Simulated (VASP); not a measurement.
Input of a VASP 6.6.1 run:

INCAR

```
ALGO = Fast
EDIFF = 1E-7
ENCUT = 400
GGA = PE
ISIF = 2
ISMEAR = 0
ISYM = 0
IVDW = 11
LASPH = True
LCHARG = False
LREAL = False
LWAVE = False
NBANDS = 20
NELM = 80
PREC = Accurate
SIGMA = 0.01
```

Contents of KPOINTS:

```
k-points
0
Gamma
  1 1 1
```

The input POSCAR:

```
H3C3Cl                                  
1.0
   14.5438257926      0.0000000000      0.0000000000
    0.0000000000     15.0438257926      0.0000000000
    0.0000000000      0.0000000000     15.5438257926
  C               Cl              H             
     3     1     3
Selective dynamics
Direct
     0.5747489788000024    0.4197757299000031    0.5307713942999968   F   F   F
     0.5194940365829439    0.4759317160596336    0.5099616349806922   T   T   T
     0.4530978380196203    0.5425098189856398    0.4852682466343077   T   T   T
     0.5070640420755060    0.6450796838036741    0.4511122269732024   T   T   T
     0.6242294279020585    0.3705885341518627    0.5490070062565697   T   T   T
     0.4077176075263048    0.5598839423940642    0.5391682950567935   T   T   T
     0.4107684839035208    0.5199255523886261    0.4310079962448125   T   T   T
```

Potentials or basis: VASP PAW PBE potentials, release 64 (C, Cl, H).

The run is started by

```sh
$ cat potpaw_PBE.64/C/POTCAR potpaw_PBE.64/Cl/POTCAR potpaw_PBE.64/H/POTCAR > POTCAR
$ mpirun -np 4 vasp_gam > vasp.out
```

(1) Estimate the largest force.

(2) What does it give for the gap between the frontier levels?

Answers

(1) 0.025 eV/Å.

(2) 5.22 eV.

Caveat: the standard files for N, O and F lose accuracy on very short bonds.

Cost: the PBE+D3 single point behind this (7 atoms in its input) took 47 s of wall time on 4 MPI ranks of Intel Xeon 6975P-C (Granite Rapids). The host was shared with other jobs.
